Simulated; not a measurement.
The elements of this relaxed trial crystal are hidden behind letters.

```
lattice vectors (Å)
   4.1352    0.0000    0.0000
  -2.0676    3.5811    0.0000
   0.0000    0.0000   13.6399
fractional positions
X 0.3333 0.6667 0.5035
X 0.3333 0.6667 0.9891
X 0.6667 0.3333 0.2617
X 0.6667 0.3333 0.7462
Z 0.3333 0.6667 0.1862
Q 0.3333 0.6667 0.6870
Q 0.6667 0.3333 0.4442
Q 0.6667 0.3333 0.9300
```

All numbers below come from an electronic-structure code, DFT PBE, scalar-relativistic, plane waves, PAW. Settings of the last relaxation (8-atom cell): 420 eV, 12×12×4 k points, Gaussian smearing of 0.10 eV, no spin polarisation.

```
Space group                                : P3m1 (No. 156)
Conventional cell                          : a = 4.135 Å, c = 13.640 Å
Volume per atom                            : 25.25 Å³
Density                                    : 5.14 g/cm³
Energy over the elements                   : −0.27 eV/atom
Gap on the 12×12×4 mesh of the 8-atom cell : 0 eV (the bands overlap slightly)
```

Energies are uncorrected and count from the elements' standard states at the same level.

Question: X is a p-block element of period 4, Z is a p-block element of period 5 and Q is a p-block element of period 4. Which elements are they?

Answer: X = Ga, Z = Sb, Q = As, so the formula is Ga4SbAs3. Density times volume gives a mean mass of 5.14 × 25.25/1.6605 = 78.2 u per atom, and this set has 78.2 u. Ga on its first site is surrounded by 4 As at 2.50–2.52 Å; around Sb lie 4 Ga at 2.60–2.69 Å; around As on its first site lie 4 Ga at 2.50–2.52 Å; 5 more sites not described. Other sets within the hints have nearly the same mass, so mass alone doesn't settle it; this one was computed.

Spin–orbit coupling, which can matter for Sb, is left out. The zero gap may come from the functional, which often closes small gaps. A structure relaxed within its symmetry needn't be a true minimum. Another cell of Ga4SbAs3 relaxed alike, in P-4m2, lies 17 meV/atom lower, so this cell isn't the stable form at this level.

Wall-clock times with 8 atoms in the input, where recorded: PBE single point, 28 s; PBE cell relaxation (3 runs), 2.2 to 10 min each. They ran on one thread of Intel Xeon at 2.5 GHz (Skylake/Cascade Lake). Launch command: `dft run input.yaml --threads 1 --pin off --max-ram 2560MiB --backend cpu --events-out ev --progress --plain --runs-dir out`. This isn't a like-for-like benchmark. The hosts were shared, so the times are rough. The program was a development build.
